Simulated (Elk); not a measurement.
**A metal with nuclear charge 23.79 (V–Cr)**

Fractional nuclear charges stand for the mean of neighbouring elements (the virtual-crystal approximation); no such atom exists.

Elk 11.2.3 (with local patches), all-electron APW+lo, PBEsol, scalar-relativistic bands, R·Kmax = 7.5, lmax = 8, energies extrapolated to zero smearing, Fermi–Dirac smearing of 0.054 eV, spheres of 2.25 bohr, meshes bcc 19×19×19, fcc 18×18×18, hcp 17×17×9; all structures at 12.12 Å³/atom, hcp at c/a = 1.62. For eight real non-magnetic metals such differences agreed with a second LAPW code within 2 meV/atom on the same meshes, but the meshes themselves leave up to 10 meV/atom. N(EF) comes from the interpolated density of states. The volume was set, not relaxed. Ferromagnetic starts of bcc and fcc and hcp fell back to the non-magnetic state.

Antiferromagnetic order, which Cr and Mn prefer near zero pressure, wasn't tried.

```
structure  E − E(bcc, no spin) (meV/atom)  N(EF), interpolated DOS (states/eV/atom)
      bcc                             0.0                                      0.55
      fcc                               ?                                      1.81
      hcp                           503.1                                         ?
```

Task: Give the missing entry: row "fcc", column "E − E(bcc, no spin) (meV/atom)".

Result: 446.7.

Task: Fill in "N(EF), interpolated DOS (states/eV/atom)" for the row "hcp".

Result: 2.12.

Cost: 3 timed runs behind this took 29 to 61 s of wall time each, on one thread of Arm Neoverse N1. Launch command: `OMP_NUM_THREADS=1 elk`. The hosts were shared, so the times are rough.
